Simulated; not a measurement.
GeSe2: computed properties

Level of theory: DFT PBE, scalar-relativistic, plane waves, PAW.

Cutoff 420 eV; k points 12×12×8 on the computed 3-atom cell (Γ-centred); Gaussian smearing, width 0.10 eV; no spin polarisation.

The structure is relaxed at this level of theory with its symmetry kept, and needn't be the ground state of this composition.

Space group P-4m2 (No. 115). a = 3.717 Å, b = 3.717 Å, c = 6.687 Å, α = 90.00°, β = 90.00°, γ = 90.00°
```
atom  site  symmetry       x       y       z
  Ge    1a      -4m2  0.0000  0.0000  0.0000
  Se    2g      2mm.  0.5000  0.0000  0.2293
```

```json
{
 "Space group": "P-4m2 (No. 115)",
 "Volume per atom": "30.79 Å³",
 "Formation energy from the elements' standard states (uncorrected)": "-0.211 eV/atom",
 "Kohn–Sham band gap": "0.17 eV",
 "Orbital (Löwdin) character of the top 1 eV of the valence band": "Se 4p 97 %",
 "Orbital (Löwdin) character of the lowest 1 eV of the conduction band": "Se 4p 55 %, Ge 4s 27 %, Ge 4p 9 %, unprojected 4 %",
 "Bader charge by site (e)": "Ge (1 in the cell) 0.93, Se (2 in the cell) -0.46"
}
```

The cell holds layers, chains or molecules and no dispersion correction was added, so their binding is poorly described.

The cell was found from a structure generator's guess, not taken from experiment. Kohn–Sham gaps at this level usually fall short of measured ones. Löwdin shares on free-atom orbitals overweight diffuse shells in the empty bands.

Wall-clock times with 3 atoms in the input, where recorded: PBE single point, 56 s; PBE cell relaxation, 2.5 min. They ran on one thread of Intel Xeon 6975P-C (Granite Rapids). Launch command: `dft run input.yaml --threads 1 --pin off --max-ram 2048MiB --backend cpu --events-out ev --progress --plain --runs-dir out`. Each time covers all that its run computed. The hosts were shared, and the program was a development build.
